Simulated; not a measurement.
# Convex hull of Be–Si

Method: DFT PBE, scalar-relativistic, plane waves, PAW. Settings: cutoff 420 eV, Γ-centred meshes spaced at most about 0.3 Å⁻¹, and about 0.25 Å⁻¹ or finer for metals (2π included), Gaussian smearing. No spin polarisation.

Energies over the elements count from the elements' standard structures at the same level, with no fitted energy shifts.

All energies are static (0 K, no zero-point motion). The zero gap of Be2Si C2/m may come from the functional, which often closes small gaps.

Database cells and invented structures were relaxed alike (other known phases may be missing); the table has the lowest at each composition. The lowest database cell of Si (-0.001) lies slightly below the reference, and the hull starts from that value.

| phase | lowest structure | reached from | V (Å³/atom) | ΔE_f (eV/atom) | above hull (eV/atom) | gap on mesh (eV) |
| --- | --- | --- | --- | --- | --- | --- |
| Be3Si | Pm-3m (No. 221) | Cu3Au (L1_2) type (Pm-3m) | 9.9 | 0.265 | 0.266 | 0.00 |
| Be2Si | C2/m (No. 12) | a relaxed cell, shaken at random and relaxed again | 12.2 | 0.233 | 0.234 | 0.00 |
| BeSi | Fm-3m (No. 225) | random cell | 12.9 | 0.585 | 0.585 | 0.00 |
| Be2Si3 | P4/mbm (No. 127) | Th3Ga2 type (P4/mbm) | 12.2 | 0.439 | 0.439 | 0.00 |
| BeSi2 | Immm (No. 71) | random cell with space group I222 | 16.0 | 0.400 | 0.401 | 0.00 |
| BeSi4 | P-3m1 (No. 164) | close-packed layers stacked ABCAC | 14.4 | 0.488 | 0.488 | 0.00 |

No compound lies below the elements; the nearest is Be2Si at 0.233 eV/atom.

Be2Si in this cell would release 234 meV/atom by parting into 66.7 % Be + 33.3 % Si (shares of atoms). Be3Si in this cell would release 266 meV/atom by parting into 75.0 % Be + 25.0 % Si (shares of atoms). BeSi2 in this cell would release 0.40 eV/atom by parting into 33.3 % Be + 66.7 % Si (shares of atoms). Some types were kept out of the candidates beforehand, so the set may lack a known form.
